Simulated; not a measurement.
# Cd3Te5 under compression: one row to predict

It was reached by relaxing an invented guess, and it needn't be the stable form of this composition.

Level of theory: DFT PBE, scalar-relativistic, plane waves, PAW. Plane waves to 420 eV, a 6×6×6 mesh through Γ for the 8-atom cell and 0.10 eV Gaussian smearing; no spin polarisation.

```
Cd Te
1.0
     6.20221    0.00000    0.00000
     0.00000    6.20221    0.00000
     0.00000    0.00000    6.20221
Cd Te
3 5
Direct
  0.50000 0.00000 0.00000
  0.00000 0.50000 0.00000
  0.00000 0.00000 0.50000
  0.00000 0.50000 0.50000
  0.50000 0.00000 0.50000
  0.50000 0.50000 0.00000
  0.00000 0.00000 0.00000
  0.50000 0.50000 0.50000
```

The cell was set to several volumes, with shape and atoms relaxed at each where symmetry leaves them free. Pressure is positive in compression, and energies count from the lowest row. No row has a gap on its mesh.

```csv
row,V (Å³/atom),P (GPa),ΔE (meV/atom)
1,26.244,8.15,79.6
2,27.139,5.53,41.7
3,28.033,?,?
4,28.928,1.51,3.9
5,29.823,-0.02,0.0
6,30.718,-1.30,3.9
7,31.612,-2.37,14.3
8,32.805,-3.53,36.5
```

Task: Find B = −V·ΔP/ΔV from rows 4 and 6 and from rows 1 and 2, and from the two its slope B′ and its value B0 at zero pressure.

Result: Rows 4 and 6 give −(28.928 + 30.718)/2 × (-1.30 − (1.51))/(30.718 − 28.928) = 46.8 GPa at a mean pressure of 0.10 GPa. Rows 1 and 2 give −(26.244 + 27.139)/2 × (5.53 − (8.15))/(27.139 − 26.244) = 78.1 GPa at a mean pressure of 6.84 GPa. So B′ = (78.1 − 46.8)/(6.84 − (0.10)) = 4.64 and B0 = 46.8 − 4.64 × (0.10) = 46.3 GPa. A third-order Birch–Murnaghan fit to all the energies gives B0 = 46.7 GPa and B′ = 4.9.

Task: Estimate the pressure and energy of row 3.

Result: From row 5, V0 = 29.823 × (1 + (-0.02)/46.3) = 29.810 Å³/atom. Murnaghan's form P = (B0/B′)·[(V0/V)^B′ − 1] gives (46.3/4.64) × [(29.810/28.033)^4.64 − 1] = 3.29 GPa; the computed pressure is 3.34 GPa, so the estimate is off by -0.05 GPa. The work of compression from row 4, with the mean of the two pressures, gives ΔE = 3.9 + (3.29 + 1.51)/2 × (28.928 − 28.033)/160.2 × 1000 = 17.3 meV/atom (1 eV/Å³ = 160.2 GPa); the computed value is 17.3 meV/atom.

These runs have no spin–orbit coupling, which can matter for Te. All volumes keep the k mesh of the relaxed cell. A later test with randomly moved atoms came back to the same energy, though modes that don't fit the test's cell weren't probed.

Wall times with 8 atoms in the input, where recorded: PBE single point (7 runs), 23 to 37 s each; PBE cell relaxation (2 runs), 32 s to 2.2 min each. They ran on one thread of Arm Neoverse V2. Launch command: `dft run input.yaml --threads 1 --pin off --max-ram 2560MiB --backend cpu --events-out ev --progress --plain --runs-dir out`. Each time covers all that its run computed. The hosts were shared, and the program was a development build.
